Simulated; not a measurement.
**Trial structures of MgCd3S4: starts and ends**

The calculation used an electronic-structure code, DFT PBE, scalar-relativistic, plane waves, PAW. All cells share a 420 eV cutoff and Γ-centred k meshes spaced at most about 0.3 Å⁻¹ (2π included). No spin polarisation in the final relaxations.

Each guess was relaxed in cell and atoms at zero pressure, within the symmetry of its start. Temperature and zero-point effects are left out. Coordination counts S atoms around Cd and Mg (those within 1.25 times the shortest such distance or 1.15 times the sum of covalent radii, 1.27 where that leaves under three). For orderings, «n of Z unlike» gives the unlike atoms among the Z nearest shared sites at the start, averaged over those sites.

```csv
guess,made from,start group,V start (Å³/atom),end group,V end (Å³/atom),coordination at the end,gap on mesh (eV),E over the lowest end (meV/atom)
1,"Mg/Cd on rock salt sites, 6.0 of 12 unlike",I4/mmm,22.9,I4/mmm,20.1,"Mg 6, Cd 6",0.25,0
2,"Mg/Cd on rock salt sites, 6.0 of 12 unlike",Pm-3m,22.9,?,?,?,?,?
3,"Mg/Cd on rock salt sites, 4.0 of 12 unlike",P4/mmm,22.9,P4/mmm,20.1,"Mg 6, Cd 6",0.25,0
4,"Mg/Cd on rock salt sites, 5.0 of 12 unlike",Cmmm,22.9,Cmmm,20.1,"Mg 6, Cd 6",0.26,0
```

Guess 2 as it starts:

```cif
data_structure
_symmetry_space_group_name_H-M 'Pm-3m'
_symmetry_Int_Tables_number 221
_cell_length_a 5.6818
_cell_length_b 5.6818
_cell_length_c 5.6818
_cell_angle_alpha 90.000
_cell_angle_beta 90.000
_cell_angle_gamma 90.000
_cell_volume 183.43
loop_
_atom_site_label
_atom_site_type_symbol
_atom_site_symmetry_multiplicity
_atom_site_Wyckoff_symbol
_atom_site_fract_x
_atom_site_fract_y
_atom_site_fract_z
_atom_site_occupancy
Mg1 Mg 1 b 0.50000 0.50000 0.50000 1
Cd1 Cd 3 d 0.50000 0.00000 0.00000 1
S1 S 3 c 0.00000 0.50000 0.50000 1
S2 S 1 a 0.00000 0.00000 0.00000 1
```

Question: Predict the end of this guess and its energy over the lowest end.

Answer: It ends in Mg and Cd ordered on rock salt sites, space group Pm-3m (No. 221), with a = 5.443 Å, 20.2 Å³/atom and a gap of 0.23 eV; its coordination is Mg 6, Cd 6. It lies 3 meV/atom over the lowest end, above guess 4 and so the highest of the set. Counting S atoms around Cd and Mg, this end and the lowest (guess 3) both have Mg 6, Cd 6.

```xyz
8
Lattice="5.4425 0.0000 0.0000 0.0000 5.4425 0.0000 0.0000 0.0000 5.4425" Properties=species:S:1:pos:R:3 pbc="T T T"
Mg    2.7213    2.7213    2.7213
Cd    2.7213    0.0000    0.0000
Cd    0.0000    0.0000    2.7213
Cd    0.0000    2.7213    0.0000
S     0.0000    2.7213    2.7213
S     2.7213    2.7213    0.0000
S     0.0000    0.0000    0.0000
S     2.7213    0.0000    2.7213
```

The zero of energy is the elements' standard structures at the same level; no fitted shifts are applied.

Question: Is the lowest end bound against the elements?

Answer: Yes: its formation energy is −0.738 eV/atom. It lies below the elements, which doesn't yet make it stable against other compounds or structures.

Kohn–Sham gaps at this level usually fall short of measured ones. The reference form of S is held partly by dispersion forces, which this level lacks. With atoms moved at random, P4/mmm came back. Other cells relaxed within their symmetry can be saddle points. A lower structure may well exist outside this small set. Some types were kept out of the candidates beforehand, so the set may lack a known form.

The four cation orderings on the rock salt lattice are almost degenerate, as expected when divalent Mg and Cd share octahedral sites without any charge mismatch. The count of unlike neighbours doesn't set the small remaining difference: guesses 1 and 2 have the same count, yet only the cubic one lies higher. Size mismatch is the probable reason. In Pm-3m every atom sits on a fixed position, so Mg–S and Cd–S bonds must be equally long, whereas the less symmetric orderings let sulfur shift towards the smaller Mg.

The gap also barely responds to ordering, which suggests that all four share the same band-edge character: S 3p states, raised by Cd 4d away from the zone centre, below a conduction edge rich in Cd 5s.

The near-degeneracy points to a weak ordering tendency within this lattice, but not to a preference for the lattice itself. CdS is tetrahedrally coordinated at ambient pressure, so a composition this rich in Cd may well favour fourfold sites.

Time and hardware: 4 of the runs behind this (PBE cell relaxation; inputs of 8 atoms) took 2.3 to 6.1 min of wall time each, on one thread of AMD EPYC (Zen 3). Launch command: `dft run input.yaml --threads 1 --pin off --max-ram 2560MiB --backend cpu --events-out ev --progress --plain --runs-dir out`. The hosts were shared, and the program was a development build.
